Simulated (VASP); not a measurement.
A run of VASP 6.6.1:

INCAR

```
SYSTEM = H5C5N
ALGO = Normal
EDIFF = 1E-6
ENCUT = 400
GGA = RP
ISIF = 2
ISMEAR = 0
ISYM = 0
IVDW = 12
LASPH = .True.
LCHARG = .False.
LREAL = .False.
LWAVE = .False.
NBANDS = 26
NELM = 80
PREC = Accurate
SIGMA = 0.01
```

KPOINTS

```
k-points
0
Gamma
  1 1 1
  0 0 0
```

Contents of POSCAR:

```
H5C5N                                   
1.0
   14.8295939816      0.0000000000      0.0000000000
    0.0000000000     15.3295939816      0.0000000000
    0.0000000000      0.0000000000     15.8295939816
  N               C               H             
     1     5     5
Selective dynamics
Direct
     0.5211232515000006    0.5059623166999998    0.5981024820000016   F   F   F
     0.5826762672863038    0.5305354127406877    0.5406259195434798   T   T   T
     0.5674178962465415    0.5293665075471968    0.4535790662562559   T   T   T
     0.4836830619776660    0.5011649375153000    0.4241796611872329   T   T   T
     0.4189446446393069    0.4754081644838401    0.4830261582986539   T   T   T
     0.4408744422640657    0.4790021356741958    0.5687496395825312   T   T   T
     0.6476666790734108    0.5523322264731469    0.5656941968893684   T   T   T
     0.6202030939793790    0.5501855691805279    0.4099887428955323   T   T   T
     0.4691468221180651    0.4993003279541270    0.3566124593466721   T   T   T
     0.3524769536863286    0.4528457946014315    0.4630958038094391   T   T   T
     0.3915550212235536    0.4592168975484765    0.6164889781319320   T   T   T
```

Potentials or basis: VASP PAW PBE potentials, release 64 (N, C, H).

The run is started by

```console
$ cat potpaw_PBE.64/N/POTCAR potpaw_PBE.64/C/POTCAR potpaw_PBE.64/H/POTCAR > POTCAR
$ mpirun -np 4 vasp_gam > vasp.out
```

Hardware: 4 MPI ranks on Intel(R) Xeon(R) Platinum 8488C (Sapphire Rapids), on a shared host.

**Question.** How long does it take, and how much memory?

**Answer.** Wall time 52 s on 4 MPI ranks on Intel(R) Xeon(R) Platinum 8488C (Sapphire Rapids), with other jobs on the host, peak memory 0.66 GiB a rank. Counts: scf iterations 25, k points 1.
